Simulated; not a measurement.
# What DFT gives for MgS

```
Mg S
1.0
     1.96475    3.40304    0.00000
    -1.96475    3.40304    0.00000
     0.00000    0.00000    6.40748
Mg S
2 2
Direct
  0.33333 0.33333 0.00000
  0.66667 0.66667 0.50000
  0.33333 0.33333 0.37679
  0.66667 0.66667 0.87679
```

Level: PBE, no spin polarisation; 420 eV; 8×8×4 Γ-centred mesh; gaussian occupations (width 0.1596 eV); the program, fixed geometry.

Is the cell too large or too small?

The pressure is 4.9 GPa (compression positive), so with the atoms held at these fractions the cell would first expand. The principal stresses 4.2, 5.2, 5.2 GPa differ, so its shape would change too.

Are the atoms at rest?

Nearly at rest: the largest force is 0.004 eV/Å.

Metal or insulator? Give the gap.

The gap is 3.83 eV, direct at the points sampled.

Which element gives electrons and which takes them?

Bader charges in e: Mg +1.64, S -1.64. In the mean Mg gives up most and S takes most.

Describe some of the short contacts.

Mg–S at 2.40 Å: least valence density 0.26 e/Å³ and ELF 0.09 there, a closed-shell (ionic or weak) contact. Both are smooth PAW fields, read partly inside the augmentation spheres.

Is it stable against the elements?

-1.41 eV an atom against the elements' usual phases (free molecules for gases, crystals otherwise, with no correction for O₂ or N₂), so it is bound against them; other compounds may still compete. Relaxing would lower it.

What is the character of the valence top and the conduction bottom?

Within 0.7 eV of the edges, the states project mainly on S p (98 %) below the gap and on Mg s (59 %) and S s (29 %) above it.

Origin: a known structure type with other elements, at an estimated volume, so it need not be a known compound. Caveats: wide smearing.

The run behind this (4 atoms in its input) took 33 s on one thread (processor not recorded). The program was a development build.
